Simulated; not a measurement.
This is a relaxation of cell and atoms with a plane-wave code on B4SbAs3, ordered on the zincblende lattice (I-42m) with 8 atoms a cell; the level of theory is PBE. The start is a rough guess from atomic radii.

```yaml
crystal:
  lattice:
    - [-2.3906053921, 2.3906053921, 4.7812107842]
    - [2.3906053921, -2.3906053921, 4.7812107842]
    - [2.3906053921, 2.3906053921, -4.7812107842]
  atoms:
    - { symbol: As, position: [0.25, 0.75, 0.5] }
    - { symbol: B, position: [0.875, 0.375, 0.0] }
    - { symbol: As, position: [0.5, 0.5, 0.0] }
    - { symbol: B, position: [0.125, 0.125, 0.5] }
    - { symbol: As, position: [0.75, 0.25, 0.5] }
    - { symbol: B, position: [0.375, 0.875, 0.0] }
    - { symbol: Sb, position: [0.0, 0.0, 0.0] }
    - { symbol: B, position: [0.625, 0.625, 0.5] }
kpoints:
  mp_grid: { grid: [8, 8, 8] }
hamiltonian:
  xc: pbe
scf:
  occupations: { method: fermi_dirac, width: 0.02 }
relax:
  f_tol: 0.005
  cell: {}
output:
  write_density: true
  write_potential: true
  elf: true
  volumetric_format: npy
```

The trajectory has 9 recorded frames, each with fractional positions and then forces in eV/Å along x, y and z. Some frames, the last among them, repeat a geometry solved again on a basis re-selected at its cell; pressure is positive in compression.

Step 1: energy 0.0 meV/atom from step 1, largest force component 1.471 eV/Å, pressure +15.14 GPa; a = 5.856 Å, b = 5.856 Å, c = 5.856 Å, α = 131.81°, β = 131.81°, γ = 70.53°
```
As 0.2500 0.7500 0.5000     0.000   0.000   0.000
B  0.8750 0.3750 0.0000     1.471  -1.471   1.377
As 0.5000 0.5000 0.0000     0.000   0.000   0.000
B  0.1250 0.1250 0.5000     1.471   1.471  -1.377
As 0.7500 0.2500 0.5000     0.000   0.000   0.000
B  0.3750 0.8750 0.0000    -1.471   1.471   1.377
Sb 0.0000 0.0000 0.0000     0.000   0.000   0.000
B  0.6250 0.6250 0.5000    -1.471  -1.471  -1.377
```

Step 2: energy -111.7 meV/atom from step 1, largest force component 0.182 eV/Å, pressure +0.87 GPa; a = 6.016 Å, b = 6.016 Å, c = 6.016 Å, α = 131.78°, β = 131.78°, γ = 70.57°
```
As 0.2500 0.7500 0.5000     0.000   0.000   0.000
B  0.8680 0.3936 0.0000     0.107  -0.107  -0.182
As 0.5000 0.5000 0.0000     0.000   0.000   0.000
B  0.1320 0.1320 0.5256     0.107   0.107   0.182
As 0.7500 0.2500 0.5000     0.000   0.000   0.000
B  0.3936 0.8680 0.0000    -0.107   0.107  -0.182
Sb 0.0000 0.0000 0.0000     0.000   0.000   0.000
B  0.6064 0.6064 0.4744    -0.107  -0.107   0.182
```

Step 3: energy -112.7 meV/atom from step 1, largest force component 0.027 eV/Å, pressure +0.09 GPa; a = 6.029 Å, b = 6.029 Å, c = 6.029 Å, α = 131.78°, β = 131.78°, γ = 70.57°
```
As 0.2500 0.7500 0.5000     0.000   0.000   0.000
B  0.8660 0.3938 0.0000     0.027  -0.027  -0.021
As 0.5000 0.5000 0.0000     0.000   0.000   0.000
B  0.1340 0.1340 0.5277     0.027   0.027   0.021
As 0.7500 0.2500 0.5000     0.000   0.000   0.000
B  0.3938 0.8660 0.0000    -0.027   0.027  -0.021
Sb 0.0000 0.0000 0.0000     0.000   0.000   0.000
B  0.6062 0.6062 0.4723    -0.027  -0.027   0.021
```

Step 4: energy -112.8 meV/atom from step 1, largest force component 0.002 eV/Å, pressure -0.01 GPa; a = 6.026 Å, b = 6.026 Å, c = 6.026 Å, α = 131.72°, β = 131.72°, γ = 70.67°
```
As 0.2500 0.7500 0.5000     0.000   0.000   0.000
B  0.8655 0.3940 0.0000     0.002  -0.002   0.001
As 0.5000 0.5000 0.0000     0.000   0.000   0.000
B  0.1345 0.1345 0.5284     0.002   0.002  -0.001
As 0.7500 0.2500 0.5000     0.000   0.000   0.000
B  0.3940 0.8655 0.0000    -0.002   0.002   0.001
Sb 0.0000 0.0000 0.0000     0.000   0.000   0.000
B  0.6060 0.6060 0.4716    -0.002  -0.002  -0.001
```

Step 5: energy -112.8 meV/atom from step 1, largest force component 0.005 eV/Å, pressure -0.01 GPa; a = 6.029 Å, b = 6.029 Å, c = 6.029 Å, α = 131.77°, β = 131.77°, γ = 70.59°
```
As 0.2500 0.7500 0.5000     0.000   0.000   0.000
B  0.8655 0.3940 0.0000    -0.004   0.004   0.005
As 0.5000 0.5000 0.0000     0.000   0.000   0.000
B  0.1345 0.1345 0.5286    -0.004  -0.004  -0.005
As 0.7500 0.2500 0.5000     0.000   0.000   0.000
B  0.3940 0.8655 0.0000     0.004  -0.004   0.005
Sb 0.0000 0.0000 0.0000     0.000   0.000   0.000
B  0.6060 0.6060 0.4714     0.004   0.004  -0.005
```

Step 6: energy -112.8 meV/atom from step 1, largest force component 0.000 eV/Å, pressure 0.00 GPa; a = 6.028 Å, b = 6.028 Å, c = 6.028 Å, α = 131.75°, β = 131.75°, γ = 70.62°
```
As 0.2500 0.7500 0.5000     0.000   0.000   0.000
B  0.8655 0.3940 0.0000     0.000   0.000   0.000
As 0.5000 0.5000 0.0000     0.000   0.000   0.000
B  0.1345 0.1345 0.5285     0.000   0.000   0.000
As 0.7500 0.2500 0.5000     0.000   0.000   0.000
B  0.3940 0.8655 0.0000     0.000   0.000   0.000
Sb 0.0000 0.0000 0.0000     0.000   0.000   0.000
B  0.6060 0.6060 0.4715     0.000   0.000   0.000
```

Step 7: energy -113.9 meV/atom from step 1, largest force component 0.000 eV/Å, pressure +0.07 GPa; a = 6.028 Å, b = 6.028 Å, c = 6.028 Å, α = 131.75°, β = 131.75°, γ = 70.62°
```
As 0.2500 0.7500 0.5000     0.000   0.000   0.000
B  0.8655 0.3940 0.0000     0.000   0.000   0.000
As 0.5000 0.5000 0.0000     0.000   0.000   0.000
B  0.1345 0.1345 0.5285     0.000   0.000   0.000
As 0.7500 0.2500 0.5000     0.000   0.000   0.000
B  0.3940 0.8655 0.0000     0.000   0.000   0.000
Sb 0.0000 0.0000 0.0000     0.000   0.000   0.000
B  0.6060 0.6060 0.4715     0.000   0.000   0.000
```

Step 8: energy -113.9 meV/atom from step 1, largest force component 0.000 eV/Å, pressure 0.00 GPa; a = 6.029 Å, b = 6.029 Å, c = 6.029 Å, α = 131.75°, β = 131.75°, γ = 70.62°
```
As 0.2500 0.7500 0.5000     0.000   0.000   0.000
B  0.8655 0.3940 0.0000     0.000   0.000   0.000
As 0.5000 0.5000 0.0000     0.000   0.000   0.000
B  0.1345 0.1345 0.5285     0.000   0.000   0.000
As 0.7500 0.2500 0.5000     0.000   0.000   0.000
B  0.3940 0.8655 0.0000     0.000   0.000   0.000
Sb 0.0000 0.0000 0.0000     0.000   0.000   0.000
B  0.6060 0.6060 0.4715     0.000   0.000   0.000
```

Step 9: energy -113.9 meV/atom from step 1, largest force component 0.000 eV/Å, pressure 0.00 GPa; a = 6.029 Å, b = 6.029 Å, c = 6.029 Å, α = 131.75°, β = 131.75°, γ = 70.62°
```
As 0.2500 0.7500 0.5000     0.000   0.000   0.000
B  0.8655 0.3940 0.0000     0.000   0.000   0.000
As 0.5000 0.5000 0.0000     0.000   0.000   0.000
B  0.1345 0.1345 0.5285     0.000   0.000   0.000
As 0.7500 0.2500 0.5000     0.000   0.000   0.000
B  0.3940 0.8655 0.0000     0.000   0.000   0.000
Sb 0.0000 0.0000 0.0000     0.000   0.000   0.000
B  0.6060 0.6060 0.4715     0.000   0.000   0.000
```

The walk took 7 steps, besides SCFs solved again on a fresh basis, and changed the volume by +9.3 %. The last SCF, on a fresh basis, lies 114 meV an atom below the first. Final cell: space group I-42m (No. 121), tetragonal; conventional cell a = 4.928 Å, c = 9.841 Å, 14.94 Å³ an atom. As is surrounded by 4 B at 2.11 Å; B is surrounded by 3 As at 2.08–2.11 Å and 1 Sb at 2.24 Å; As is surrounded by 4 B at 2.08 Å; Sb is surrounded by 4 B at 2.24 Å.

Run as `dft run input.yaml --threads 4 --pin off --max-ram 6451MiB --backend cpu --events-out ev --progress --plain --runs-dir out`.

Task: It ran on 4 threads of AMD EPYC 9R45 96-Core Processor (Zen 5) (shared host). About how long did it take, and how much host memory at the peak?

Result: About 24 s, with a peak of 0.7 GiB.

Values at 0 K without nuclear motion; spin polarisation is off, and the phase may be a hypothetical one.
